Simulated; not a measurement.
## SiAu: short dynamics, then relaxation

A packing of 24 atoms, thrown in at random and pushed apart as soft spheres with like charges further apart (12 Au, 12 Si) went through Langevin stages in a fixed cell of 17.08 Å³/atom, at one k point, without spin and with a Fermi–Dirac width of kT (0.05 eV at least). Theory: DFT PBE, scalar-relativistic, plane waves, PAW.

```
thermostat (K) duration (fs) friction (1/fs) cutoff (eV) mean T (K) mean P (GPa) mean square displacement (Å²)
          2190             72            0.030          320        1831          17.1                           0.16
          2190            288            0.030          420        2169          15.5                           0.66
          1580            228            0.030          420        1887          15.9                           0.35
           880            246            0.030          420         886           8.9                           0.20
           300            318            0.030          420         321           6.4                           0.11
```

Means run over the second half of a stage; pressure includes the kinetic part; displacements count from the stage's start, the atoms' common shift taken off. In so short a run the atoms moved about a bond length or less in the hot stages, so this is an annealed packing, not a quenched equilibrium liquid.

Cell and atoms were then relaxed on coarser meshes and computed once more: Plane waves to 420 eV, a k mesh through Γ of 4×4×5 on the computed 24-atom cell and Gaussian smearing (0.10 eV); no spin polarisation.

What structure is left?

One draw of many: 18.47 Å³/atom with no gap on the mesh, 0.13 eV/atom above the elements' standard states (static lattices, no corrections for gases) (a random packing after short dynamics, relaxed).

Counting as bonded all pairs within 1.2 times the summed covalent radii:

```tsv
atom → neighbour	mean count	mean length (Å)	spread (Å)
Au → Au	3.83	2.99	0.12
Au → Si	3.92	2.61	0.11
Si → Au	3.92	2.61	0.11
Si → Si	1.83	2.49	0.08
```

Angles between all pairs of such bonds at an atom (mean ± spread): 99 ± 33° at Au, 102 ± 28° at Si.

```xyz
24
Lattice="7.4828 -0.1664 -0.0082 -0.1506 7.7478 0.7497 -0.0140 0.7899 7.7259" Properties=species:S:1:pos:R:3 pbc="T T T"
Si    4.7515    1.8607    1.0804
Si    3.3599    3.1903    2.5219
Si    1.4027    7.5695    2.1209
Si    6.6263    3.2233    4.2660
Si    3.3724    6.9577    6.4417
Si    5.5986    1.0627    6.0734
Si    6.4710    6.6094    0.8608
Si    1.2393    3.4029    1.4743
Si    5.7892    1.1235    3.3520
Si    5.7615    6.4019    4.2162
Si    5.5749    5.9908    6.7215
Si    0.4143    6.4166    5.5109
Au    2.4933    6.5873    4.0674
Au    5.9092    3.5017    6.6854
Au    1.2924    3.9723    5.4585
Au    0.0687    5.1435    2.8039
Au    7.2864    1.2932    1.0839
Au    3.2281    4.5973    7.5746
Au    4.0958    4.2700    4.6543
Au    3.4827    0.8982    7.6558
Au    4.6640    5.4486    2.1237
Au    1.2575    6.6361    7.9304
Au    0.6028    1.2305    4.8201
Au    3.3959    1.4700    4.4367
```

The final mesh leaves forces up to 0.24 eV/Å and stresses up to 0.7 GPa: the relaxation ran on a coarser mesh, so the cell's shape, its bonds and its energy belong partly to that mesh.

Spin-orbit coupling is left out, which matters for the bands of heavy elements.

Cost: 6 runs of about 59 core-minutes in all (earlier runs that led there not counted), on Arm Neoverse V2 (shared hosts).